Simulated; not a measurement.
**Al5As polymorphs, one row open**

Level of theory: DFT PBE, scalar-relativistic, plane waves, PAW. Settings: cutoff 420 eV, Γ-centred meshes spaced at most about 0.3 Å⁻¹, and about 0.25 Å⁻¹ or finer for metals (2π included), Gaussian smearing. No spin polarisation.

Temperature and zero-point effects are left out. Rows are sorted by volume; energies count from the lowest form computed. Coordination counts Al atoms around As (those within 1.25 times the shortest such distance or 1.15 times the sum of covalent radii, 1.27 where that leaves under three; the shortest distance is added where it exceeds 1.18 times the sum of covalent radii; a slash parts the counts of unlike sites). The table shows 5 of 6 forms computed.

```
row   form    source  atoms      coordination  V (Å³/atom)  gap on mesh (eV)  ΔE (meV/atom)
  1  P-3m1  invented      6   As 6 from 3.0 Å         17.0                 0            100
  2   Cmmm  invented      6  As 12 from 2.8 Å         17.1                 0             95
  3   Amm2  invented      6  As 10 from 2.8 Å         17.1                 0              ?
  4     C2  invented      6             As 12         17.2                 0            106
  5   Pmm2  invented     12            As 4/6         19.3                 0              0
```

The cell of row 3:

```
CELL_PARAMETERS angstrom
4.73593 0.00000 0.00000
0.00000 1.44709 7.50659
0.00000 -1.44709 7.50659
ATOMIC_POSITIONS crystal
Al 0.00000 0.00357 0.00357
Al 0.00000 0.66866 0.66866
Al 0.00000 0.33647 0.33647
Al 0.50000 0.55276 0.55276
Al 0.50000 0.88948 0.88948
As 0.50000 0.21574 0.21574
```

Question: How far above the lowest form does the open row lie?

Answer: 108 meV/atom, which puts it level, within the accuracy, with row 4, the highest in the table. Counting Al atoms around As, row 3 has As 10 from 2.8 Å and the lowest form (row 5) has As 4/6.

An observed structure of this formula, if there is one, may be missing.

The k mesh leaves some 4 meV/atom of noise in the energy of each metallic cell. Cells relaxed within their symmetry can be saddle points. Some candidate types were left out of the draw beforehand, so a known form may be missing.

The clear divide is between the open Pmm2 form and the four dense ones, which lie close together some 100 meV/atom higher. Arsenic favours a few short, directional polar bonds to aluminium, as in zinc-blende AlAs, and the roomier cell with As 4/6 probably allows these while the surplus aluminium keeps the solid metallic. Close packing instead spreads arsenic's bonding over many longer contacts. The open row shows this well: its atoms form slightly distorted hexagonal close-packed layers, and the ten Al neighbours are joined by two As atoms along the short axis, so the count of 10 doesn't mean a more open site. Row 1 breaks any simple rule based on coordination number, since its six neighbours start only at 3.0 Å and bring no comparable gain. The Al–As system is known for AlAs as its only established compound, so even the Pmm2 form would be expected to separate into aluminium and AlAs, a competition that energies relative to another Al5As polymorph can't settle.
